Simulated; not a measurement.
Method: DFT PBE, scalar-relativistic, plane waves, PAW. Settings: cutoff 420 eV, Γ-centred meshes spaced at most about 0.3 Å⁻¹, and about 0.25 Å⁻¹ or finer for metals (2π included), Gaussian smearing. No spin polarisation.

Each guess is relaxed in cell and atoms at zero pressure, on a coarse mesh first where it starts far from rest and then on a converged one. The steps can't lower the symmetry of the start, but it can rise. Energies are static (0 K, no zero-point motion).

Two unrelaxed guesses for Mo2Ru3:

A.

```xyz
10
Lattice="2.8146 0.0000 0.0000 -1.4073 2.4375 0.0000 0.0000 0.0000 22.1821" Properties=species:S:1:pos:R:3 pbc="T T T"
Mo    0.0000    1.6250    4.4364
Mo    0.0000    1.6250    8.8728
Mo    0.0000    1.6250   13.3092
Mo    0.0000    1.6250   17.7457
Ru    0.0000    1.6250    0.0000
Ru    1.4073    0.8125    2.2182
Ru    1.4073    0.8125    6.6546
Ru    1.4073    0.8125   11.0910
Ru    1.4073    0.8125   15.5275
Ru    1.4073    0.8125   19.9639
```

B.

```xyz
5
Lattice="2.2078 1.2747 4.5066 -2.2078 1.2747 4.5066 0.0000 -2.5493 4.5066" Properties=species:S:1:pos:R:3 pbc="T T T"
Mo    0.0000    0.0000   10.8158
Mo    0.0000    0.0000    2.7039
Ru    0.0000    0.0000    5.4079
Ru    0.0000    0.0000    0.0000
Ru    0.0000    0.0000    8.1118
```

Question: Where do they end, and which end is lower?

Answer: A ends lower, by 245 meV/atom. A: P-6m2 at 15.2 Å³/atom → P-6m2 at 14.6 Å³/atom; B: R-3m at 15.2 Å³/atom → R-3m at 14.9 Å³/atom. Counting all near atoms (those within 1.25 times the shortest distance at each site; a plus sign parts nearer from farther groups; a slash parts the counts of unlike sites), the end of A has Mo 12, Ru 12 and the end of B has Mo 8+6, Ru 14/8+6. End of A. Conventional cell: a = 2.761 Å, c = 22.074 Å. Mo on its first site has 6 Ru at 2.73–2.75 Å and 6 Mo at 2.76 Å; Mo on its second site is surrounded by 6 Ru at 2.73–2.74 Å and 6 Mo at 2.76 Å; Ru on a site of symmetry -6m2 is surrounded by 12 Ru at 2.67–2.76 Å; 3 more sites not described. End of B. Conventional cell: a = 4.415 Å, c = 13.198 Å. Mo is surrounded by 2 Ru at 2.55–2.61 Å, 3 Mo at 2.64 Å, 3 Ru at 2.78 Å and 6 Ru at 3.11–3.15 Å; Ru on a site of symmetry 3m has 1 Mo at 2.61 Å, 3 Ru at 2.66 Å, 3 Mo at 2.78 Å, 4 Ru at 2.89–2.96 Å and 3 Mo at 3.11 Å; around Ru on a site of symmetry -3m lie 2 Mo at 2.55 Å, 6 Ru at 2.66 Å and 6 Mo at 3.15 Å.

Cells without such a test can be saddle points. Shaken at random and relaxed again, the end of A came back. Neither end is the lowest form computed: that has Mo and Ru ordered on hcp sites, space group P6_3/mmc (No. 194) and lies 8 meV/atom below the better end. Even the lowest of the cells shown lies +0.06 eV/atom against the elements. Some types were kept out of the candidates beforehand, so the set may lack a known form.
